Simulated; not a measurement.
# KZnAs: the cost of one run

Computed with an electronic-structure code, driven from Python. Level of theory: DFT PBE+D3(BJ), plane waves, PAW.

## (1) The system

The structure is hexagonal, space group P6_3/mmc (No. 194). The conventional cell has a = 4.230 Å, b = 4.230 Å, c = 10.234 Å, α = 90.00°, β = 90.00°, γ = 120.00°. Around K (site symmetry -3m) lie 6 Zn at 3.54 Å and 6 As at 3.54 Å. Zn (site symmetry -6m2) has 3 As at 2.44 Å as nearest neighbours. As (site symmetry -6m2) is surrounded by 3 Zn at 2.44 Å and 6 K at 3.54 Å.

The script holds or builds the structure itself.

## (2) The script

The input, kznas_kconv.py:

```python
# -*- coding: utf-8 -*-
"""k-point test for KZnAs."""

import dft as az
import matplotlib.pyplot as plt
import numpy as np

vectors = np.array([
    [4.23, 0.0, 0.0],
    [-2.115, 3.6633, 0.0],
    [0.0, 0.0, 10.234],
])
xtal = (
    az.Lattice.of(vectors)
    .atom("K", (0.0, 0.0, 0.0))
    .atom("K", (0.0, 0.0, 0.5))
    .atom("Zn", (1 / 3, 2 / 3, 0.75))
    .atom("Zn", (2 / 3, 1 / 3, 0.25))
    .atom("As", (1 / 3, 2 / 3, 0.25))
    .atom("As", (2 / 3, 1 / 3, 0.75))
)

calculation = (
    xtal.calculation()
    .functional("pbe", dispersion="D3(BJ)")
    .pseudopotentials("paw")
    .basis(320)
    .occupations(az.OccupationsMethod.FIXED)
    .scf(tolerance=1e-05)
)

rows = []
for value in [(2, 2, 1), (3, 3, 1), (4, 4, 2), (5, 5, 2), (6, 6, 3), (8, 8, 3)]:
    rep = calculation.kpoints(mesh=value).run(threads=1).report
    rows.append((value, rep["free_energy_ev"] / len(rep["lattice"]["sites"]), rep["n_iterations"], rep["n_kpoints"]))

print("        mesh   F/atom (eV)    iterations      k-points")
for row in rows:
    print(f"{str(row[0]):>12s}  {row[1]:12.5f}  {row[2]:12d}  {row[3]:12d}")

# the last row is the reference
for row in rows[:-1]:
    shift = 1000 * (row[1] - rows[-1][1])
    print(f"{row[0]}: {shift:+.2f} meV/atom" + ("  (within 5 meV)" if abs(shift) < 5 else ""))
plt.figure(figsize=(4.5, 3))
plt.plot([str(row[0]) for row in rows], [1000 * (row[1] - rows[-1][1]) for row in rows], "o-")
plt.xlabel("mesh")
plt.ylabel("F - F(last) (meV/atom)")
plt.tight_layout()
plt.savefig("kconv.png", dpi=100)
```

## (3) The input behind the calls

The package turns the script's settings into the engine's input (first run):

```yaml
crystal:
  lattice:
    - [4.23, 0.0, 0.0]
    - [-2.115, 3.6633, 0.0]
    - [0.0, 0.0, 10.234]
  atoms:
    - { symbol: K, position: [0.0, 0.0, 0.0] }
    - { symbol: K, position: [0.0, 0.0, 0.5] }
    - { symbol: Zn, position: [0.3333333333333333, 0.6666666666666666, 0.75] }
    - { symbol: Zn, position: [0.6666666666666666, 0.3333333333333333, 0.25] }
    - { symbol: As, position: [0.3333333333333333, 0.6666666666666666, 0.25] }
    - { symbol: As, position: [0.6666666666666666, 0.3333333333333333, 0.75] }
basis:
  ecutwfc: 320.0
kpoints:
  mp_grid:
    grid: [2, 2, 1]
hamiltonian:
  xc: pbe
  dispersion: d3bj
  pseudopotentials:
    kind: paw
scf:
  convergence:
    dr2_threshold: 1.0e-05
  occupations:
    method: fixed
```

## (4) Launch

Launch:

```console
python kznas_kconv.py
```

Q: Estimate wall time and peak memory on 1 thread of Arm Neoverse V2, shared host.

About 12 s, with a peak of 0.49 GiB.
